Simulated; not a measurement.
AlAs (4H polytype) at its r2SCAN geometry, run in a PAW code at 2 levels of theory. Values at 0 K without nuclear motion; spin polarisation is off, and the phase may be a hypothetical one.

The r2SCAN input:
```yaml
crystal:
  lattice:
    - [4.0109054708, 0.0, 0.0]
    - [-2.0054527354, 3.4735460299, 0.0]
    - [0.0, 0.0, 13.1390525208]
  atoms:
    - { symbol: Al, position: [0.0, 0.0, 9.09524e-05] }
    - { symbol: Al, position: [0.3333333333, 0.6666666667, 0.250017611] }
    - { symbol: Al, position: [0.0, 0.0, 0.5000909524] }
    - { symbol: Al, position: [0.6666666667, 0.3333333333, 0.750017611] }
    - { symbol: As, position: [0.0, 0.0, 0.1871160771] }
    - { symbol: As, position: [0.3333333333, 0.6666666667, 0.4377753597] }
    - { symbol: As, position: [0.0, 0.0, 0.6871160771] }
    - { symbol: As, position: [0.6666666667, 0.3333333333, 0.9377753597] }
kpoints:
  mp_grid: { grid: [12, 12, 2] }
  band_path:
    path:
      - [0.0, 0.0, 0.0]
      - [0.5, 0.0, 0.0]
      - [0.3333333333, 0.3333333333, 0.0]
      - [0.0, 0.0, 0.5]
      - [0.5, 0.0, 0.5]
      - [0.3333333333, 0.3333333333, 0.5]
      - [0.0, 0.473958, 0.0]
    npoints: 1
hamiltonian:
  xc: r2scan
scf:
  occupations: { method: fixed }
  n_extra_bands: 6
output:
  forces: true
  stress: true
  eigenvalues: true
```

Main results, then, where recorded, the levels near the gap in eV from the Fermi energy (columns number the bands from 0), one row a point of the path (Γ, M, K, A, L, H, Γ–M (0.95)):
```
Crystal: 8 atoms, lattice volume = 183.054 Å³
Symmetry: 12 space group operations
Space group: P63mc (ITA 186)
```
```
Basis set: ecut = 500 eV, 4673 PW (Γ)
k-points: 38 of 288
SCF converged after 7 iterations
Free energy (F): -21624.956332 eV
Fermi energy:    6.106216 eV
--- Forces (eV/Å), atoms counted from 1 ---
  atom   1  Al      0.00000      0.00000      0.00097
  atom   2  Al      0.00000      0.00000    -0.00009
  atom   3  Al      0.00000      0.00000      0.00097
  atom   4  Al      0.00000      0.00000    -0.00009
  atom   5  As      0.00000      0.00000      0.00034
  atom   6  As      0.00000      0.00000    -0.00130
  atom   7  As      0.00000      0.00000      0.00034
  atom   8  As      0.00000      0.00000    -0.00130
--- Stress (GPa, compression-positive) ---
       -0.034562       0.000000       0.000000
        0.000000      -0.034562       0.000000
        0.000000       0.000000       0.032647
  P = ⅓ Tr σ = -0.0122 GPa (-0.122 kbar)
```
```tsv
band_32	band_33	band_34	band_35	band_36	band_37	band_38
-0.478	-0.062	0.000	0.000	2.446	2.649	2.933
-1.689	-1.665	-1.187	-0.890	2.036	2.051	2.569
-2.637	-1.922	-1.922	-1.300	3.253	3.544	3.544
-0.167	-0.167	-0.167	-0.167	2.612	2.612	3.435
-1.769	-1.769	-1.162	-1.162	2.306	2.306	3.050
-1.984	-1.984	-1.729	-1.729	2.824	2.824	4.440
-1.683	-1.672	-1.187	-0.884	2.027	2.088	2.579
```

r2SCAN gives an indirect gap of 2.03 eV, from Γ to Γ–M (0.95 of the way from Γ); the least direct gap is 2.45 eV at Γ.

HSE06. Against the first input these blocks differ (the band path and keys that only write files left aside):
```yaml
kpoints:
  mp_grid: { grid: [6, 6, 2] }
hamiltonian:
  xc: hse06
```

```
Basis set: ecut = 420 eV, 3607 PW (Γ)
k-points: 14 of 72
Exchange kernel: α = 0.2500, screened, ω = 0.2079 Å⁻¹, Wigner–Seitz truncation, v(0) = 1046.7735 eV·Å³, q-mesh 6×6×2
hybrid outer 1: dexx = +2.141e-2 eV, tail = 1.71e-4 eV
hybrid outer 2: dexx = +1.982e-6 eV, tail = 5.73e-8 eV, Δε = 1.54e-3 eV, ΔF = 2.11e-3 eV/Å
hybrid SCF converged: 2 outer / 14 inner (+3 warm-up)
Free energy (F): -21585.290777 eV
Fermi energy:    5.881963 eV
--- Forces (eV/Å), atoms counted from 1 ---
  atom   1  Al      0.00000      0.00000    -0.00884
  atom   2  Al      0.00000      0.00000    -0.00153
  atom   3  Al      0.00000      0.00000    -0.00884
  atom   4  Al      0.00000      0.00000    -0.00153
  atom   5  As      0.00000      0.00000      0.00894
  atom   6  As      0.00000      0.00000      0.00143
  atom   7  As      0.00000      0.00000      0.00894
  atom   8  As      0.00000      0.00000      0.00143
--- Stress (GPa, compression-positive) ---
        0.192160       0.000000       0.000000
        0.000000       0.192160       0.000000
        0.000000       0.000000       0.122958
  P = ⅓ Tr σ = 0.1691 GPa (1.691 kbar)
```
```tsv
band_32	band_33	band_34	band_35	band_36	band_37	band_38
-0.505	-0.064	0.000	0.000	2.702	2.885	3.215
-1.788	-1.758	-1.253	-0.944	2.316	2.323	2.845
-2.800	-2.028	-2.028	-1.371	3.551	3.880	3.880
-0.177	-0.177	-0.177	-0.177	2.876	2.876	3.725
-1.866	-1.866	-1.230	-1.230	2.594	2.594	3.352
-2.100	-2.100	-1.828	-1.828	3.134	3.134	4.788
-1.781	-1.765	-1.254	-0.938	2.304	2.364	2.855
```

With HSE06 the valence top lies at Γ and the conduction bottom at Γ–M (0.95 of the way from Γ), 2.30 eV higher; the smallest vertical gap, at Γ, is 2.70 eV. The mean stress, +0.2 GPa, is small, and the program warns that its thresholds are loose for a hybrid's stress.

The hybrids run on coarser meshes, which limits their stresses and small splittings of levels.

Totals of different functionals can't be compared.

Spin-orbit coupling is left out.

Timing: 5 timed runs behind this (inputs of 8 atoms) took 20 to 77 s of wall time each (median 26 s), on 2 threads of AMD EPYC 7R13 (Zen 3), plus one NVIDIA H100 GPU for one of the runs. Of these: r2SCAN single point, 23 s on 2 threads; r2SCAN relaxation, 26 s on 2 threads; HSE06 single point, 69 s on one NVIDIA H100 GPU, with 2 threads. Launch command of the longest: `dft run input.yaml --threads 2 --pin off --max-ram 29491MiB --backend cpu --events-out ev --progress --plain --runs-dir out`. The times give a sense of scale, and aren't a controlled comparison. The hosts were shared with other jobs. The program was a development build.
